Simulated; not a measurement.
An input:

```yaml
crystal:
  lattice:
    - [2.9345443219, 0.0, 0.0]
    - [-1.4672721609, 2.5413899313, 0.0]
    - [0.0, 0.0, 3.9869567669]
  atoms:
    - { symbol: Cr, position: [0.3333333333, 0.6666666667, 0.25], spin: 3.101 }
    - { symbol: Cr, position: [0.6666666667, 0.3333333333, 0.75], spin: -3.101 }
hamiltonian:
  xc: r2scan
  pseudopotentials:
    kind: paw
    paw:
      Cr: "pseudopotentials/Cr.paw"
basis:
  ecutwfc: 500
  fft_grid_basis: typed
kpoints:
  mp_grid: { grid: [20, 20, 13], shift: [0, 0, 0] }
magnetization:
  spin_polarized: true
scf:
  occupations: { method: fermi_dirac, width: 0.05 }
```

Output

```
Engine: dft, x86_64-unknown-linux-gnu
Pseudopotentials: kind: paw
Pseudopotential: Cr, paw, valence charge 14, recommended cutoff 500 eV (meta_gga) 
Functional definition: r2SCAN
  parameter k0 = 0.174
  parameter k1 = 0.065
  parameter a1 = 4.9479
  exchange = r2scan_x(k0 = k0, k1 = k1, a1 = a1)
  correlation = r2scan_c
Crystal: 2 atoms, lattice volume = 29.734 Å³
Basis set: ecut = 500 eV, 759 PW (Γ), exchange–correlation on 96×96×120 points (64 copies of the dense FFT grid, shifted against one another)
Bands: 22, of which v1, the nominal top of the filled ones, is band 14 counted from 1 (13 counted from 0)
Symmetry: 12 space group operations
Space group: P-6m2 (ITA 187), of the structure as read, at distance tolerance 3.1e-5 Å
Magnetic group: BNS 194.267 (UNI 1497), of the structure as read, at distance tolerance 3.1e-5 Å
k-points: 308 of 5200 (time reversal used)
Non-local potential: Cr, projectors of the file, l = 0: 3, l = 1: 2, l = 2: 3, l = 3: 1
PAW form: soft (Blöchl's): semilocal exchange-correlation on the pseudo side does not see the compensation charge
PAW frozen core: Cr, regenerated for the run's functional (the file was generated under x = pbe(κ = 0.804, μ = 0.2195149727645171), c = pbe(β = 0.06672455060314922))
PAW one-centre angular grid: Cr, 590 points (default); XC on 160 Gauss nodes
Initial density: superposition of atomic densities (chi_scale 0.1, normalization cell)
Starting moments: Σ|m| = 6.202 μB on 2 of 2 sites
Starting magnetic order: antiferromagnet; an inversion exchanges its spin sublattices: spin-degenerate at every k-point
Initial wavefunctions: pseudopotential atomic-orbital guess
Functional: x = r2scan, c = r2scan; τ floored in thin density (d = 2e-4 eV/Å³)
SCF iter   1: F=—  HF=-6765.744711 eV  |F-HF|=—  |Δ(HF+E_count)|=         —  Δρ=7.64e-2 (↑7.64e-2 ↓7.64e-2)  dr2=6.03e0  dr2_τ=2.35e-2  dr2_m=6.14e-2  M=0.000 μB ∫|m|=5.356 μB  β_m=0.30  ethr=3.10e-3  ⟨swp⟩=3.9  Hψ=47754  notcnv=0  defer=4
Mixer restart at iter 1: flushing history
SCF iter   2: F=—  HF=-6764.410669 eV  |F-HF|=—  |Δ(HF+E_count)|=    1.33e0  Δρ=4.05e-2 (↑4.05e-2 ↓4.05e-2)  dr2=1.83e0  dr2_τ=1.44e-2  dr2_m=2.25e-2  M=0.000 μB ∫|m|=5.627 μB  β_m=0.30  ethr=3.10e-3  ⟨swp⟩=2.9  Hψ=29913  notcnv=0  defer=1136  κ⁻¹=1.0e0(r=1)
SCF iter   3: F=—  HF=-6764.295764 eV  |F-HF|=—  |Δ(HF+E_count)|=   1.15e-1  Δρ=2.43e-2 (↑2.43e-2 ↓2.43e-2)  dr2=1.29e-1  dr2_τ=5.07e-3  dr2_m=1.14e-1  M=-0.000 μB ∫|m|=5.931 μB  β_m=0.30  ethr=3.10e-3  ⟨swp⟩=2.7  Hψ=27303  notcnv=0  defer=1132  κ⁻¹=1.3e-2(r=2)
SCF iter   4: F=—  HF=-6764.462770 eV  |F-HF|=—  |Δ(HF+E_count)|=         —  Δρ=3.74e-2 (↑3.74e-2 ↓3.74e-2)  dr2=7.52e-2  dr2_τ=1.10e-2  dr2_m=3.51e-1  M=0.000 μB ∫|m|=6.610 μB  β_m=0.30  ethr=4.62e-4  ⟨swp⟩=2.2  Hψ=24374  notcnv=0  defer=1132
Mixer restart at iter 4: flushing history
SCF iter   5: F=—  HF=-6764.421000 eV  |F-HF|=—  |Δ(HF+E_count)|=   4.18e-2  Δρ=2.15e-2 (↑2.15e-2 ↓2.15e-2)  dr2=3.71e-3  dr2_τ=2.15e-3  dr2_m=1.24e-1  M=-0.000 μB ∫|m|=6.546 μB  β_m=0.30  ethr=2.69e-4  ⟨swp⟩=2.4  Hψ=23184  notcnv=0  defer=1132  κ⁻¹=1.0e0(r=1)
SCF iter   6: F=—  HF=-6764.430875 eV  |F-HF|=—  |Δ(HF+E_count)|=   9.87e-3  Δρ=1.25e-2 (↑1.25e-2 ↓1.25e-2)  dr2=1.10e-3  dr2_τ=9.07e-4  dr2_m=4.20e-2  M=0.000 μB ∫|m|=6.627 μB  β_m=0.30  ethr=1.33e-5  ⟨swp⟩=2.0  Hψ=25784  notcnv=0  defer=1134  κ⁻¹=7.0e-2(r=2)
SCF iter   7: F=—  HF=-6764.436922 eV  |F-HF|=—  |Δ(HF+E_count)|=   6.05e-3  Δρ=1.44e-3 (↑1.44e-3 ↓1.44e-3)  dr2=3.77e-4  dr2_τ=1.75e-5  dr2_m=4.30e-4  M=-0.000 μB ∫|m|=6.732 μB  β_m=0.30  ethr=3.94e-6  ⟨swp⟩=2.1  Hψ=26056  notcnv=0  defer=1134  κ⁻¹=2.6e-3(r=3)
SCF iter   8: F=—  HF=-6764.437170 eV  |F-HF|=—  |Δ(HF+E_count)|=   2.48e-4  Δρ=8.68e-4 (↑8.68e-4 ↓8.68e-4)  dr2=1.74e-4  dr2_τ=7.69e-6  dr2_m=1.40e-4  M=0.000 μB ∫|m|=6.743 μB  β_m=0.30  ethr=1.35e-6  ⟨swp⟩=2.0  Hψ=16878  notcnv=0  defer=1134  κ⁻¹=2.6e-4(r=4)
SCF iter   9: F=—  HF=-6764.437730 eV  |F-HF|=—  |Δ(HF+E_count)|=   5.60e-4  Δρ=2.15e-4 (↑2.14e-4 ↓2.15e-4)  dr2=2.24e-6  dr2_τ=2.05e-7  dr2_m=1.16e-5  M=-0.000 μB ∫|m|=6.762 μB  β_m=0.30  ethr=6.22e-7  ⟨swp⟩=2.2  Hψ=26029  notcnv=0  defer=1136  κ⁻¹=3.3e-6(r=5)
SCF iter  10: F=—  HF=-6764.437847 eV  |F-HF|=—  |Δ(HF+E_count)|=   1.17e-4  Δρ=2.20e-4 (↑2.14e-4 ↓2.20e-4)  dr2=1.37e-5  dr2_τ=3.71e-7  dr2_m=9.31e-6  M=0.000 μB ∫|m|=6.765 μB  β_m=0.30  ethr=8.01e-9  ⟨swp⟩=3.0  Hψ=24850  notcnv=0  defer=1136  κ⁻¹=2.9e-6(r=6)
SCF iter  11: F=—  HF=-6764.437914 eV  |F-HF|=—  |Δ(HF+E_count)|=   6.70e-5  Δρ=7.36e-5 (↑7.36e-5 ↓5.84e-5)  dr2=1.17e-6  dr2_τ=3.81e-8  dr2_m=8.88e-7  M=-0.000 μB ∫|m|=6.771 μB  β_m=0.30  ethr=8.01e-9  ⟨swp⟩=3.0  Hψ=24451  notcnv=0  defer=1136  κ⁻¹=1.5e-6(r=7)
SCF iter  12: F=—  HF=-6764.437917 eV  |F-HF|=—  |Δ(HF+E_count)|=   3.41e-6  Δρ=3.15e-5 (↑2.85e-5 ↓3.15e-5)  dr2=2.33e-7  dr2_τ=1.07e-8  dr2_m=1.78e-7  M=0.000 μB ∫|m|=6.771 μB  β_m=0.30  ethr=4.18e-9  ⟨swp⟩=2.0  Hψ=17312  notcnv=0  defer=1136  κ⁻¹=6.8e-7(r=8)
SCF iter  13: F=—  HF=-6764.437919 eV  |F-HF|=—  |Δ(HF+E_count)|=   2.02e-6  Δρ=2.06e-5 (↑1.98e-5 ↓2.06e-5)  dr2=1.01e-7  dr2_τ=5.72e-9  dr2_m=8.20e-8  M=-0.000 μB ∫|m|=6.772 μB  β_m=0.30  ethr=8.34e-10  ⟨swp⟩=2.0  Hψ=22028  notcnv=0  defer=1136  κ⁻¹=9.6e-7(r=8)
SCF iter  14: F=-6764.437921 eV  HF=-6764.437921 eV  |F-HF|=3.93e-8  |Δ(HF+E_count)|=   1.51e-6  Δρ=6.83e-6 (↑5.19e-6 ↓6.83e-6)  dr2=1.45e-8  dr2_τ=2.49e-10  dr2_m=6.75e-9  M=-0.000 μB ∫|m|=6.772 μB  ethr=3.57e-10  ⟨swp⟩=1.0  Hψ=39566  notcnv=0
SCF 1 converged in 14 iterations: F = -6764.437921 eV  dr2 = 1.45e-8
this state was not tested for a lower state beside it, because the mixer in use, unlike msr1, does not test its closes by its own steps (another_mixer; see scf.mixing.algorithm and scf.lower_state_search)
SCF converged after 14 iterations
Magnetization: -0.0000 μB (14.0000 up, 14.0000 down)
Absolute magnetization: 6.7717 μB (∫|ρ↑−ρ↓|, with the PAW one-centre terms)
Spin contamination: 2.9874 ħ² per cell (⟨S²⟩ above its minimum at these occupations)
Per-site moments (μB) at R_I (Å): [(3.0964118577830435, 1.0791801678544648), (-3.096436463876699, 1.0791801678544648)]
Free energy (F): -6764.437921 eV
Harris-Foulkes:  -6764.437921 eV  (|F-HF|=3.93e-8)
Internal energy: -6764.423135 eV  (E = F + TS)
E sigma→0 (E₀):  -6764.430528 eV
Entropy (-TS):   -0.014786 eV (-7.393 meV/atom)
Fermi energy:    14.829911 eV
--- Per-component energies (eV) ---
  E_band       = -436.433626
  E_kinetic    = 684.121342
  E_local      = -2844.883870  (includes V_loc(G=0)·N_el)
  E_nonlocal   = 167.905607
  E_hartree    = 1216.919062
  E_xc         = -272.293075
  E_vxc        = -396.588523  (∫ρ·V_xc dr)
  E_paw        = -2413.347923  (= ΣΔE_a)
  E_vpaw       = -506.411965  (= ΣTr[D̂ρ^β])
  E_aug_tail   = 0.000443  (compensation charges beyond the density's cutoff)
  E_vtau       = 25.587111  (kinetic-family band-sum trace: ∫τ·v_τ [+ j·A + Jᵃ·Aᵃ] dr)
  E_ewald      = -3302.300065
  E_core_change = -0.544655  (= ΣΔE_core)
  E_smearing   = -0.014786  (= −TS)
  E_closure    = 0.000000  (closes the sum)
  Σ components = -6764.437921   (vs F -6764.437921, Δ=0.00e0)
```

Launched by

```sh
dft run input.yaml --threads 1 --pin off --max-ram 3584MiB --backend cpu --events-out ev --progress --plain --runs-dir out
```

On 1 thread of Intel(R) Xeon(R) Platinum 8259CL CPU @ 2.50GHz (Skylake/Cascade Lake) (shared host) this took about 140 s of wall time and 140 s of CPU time.
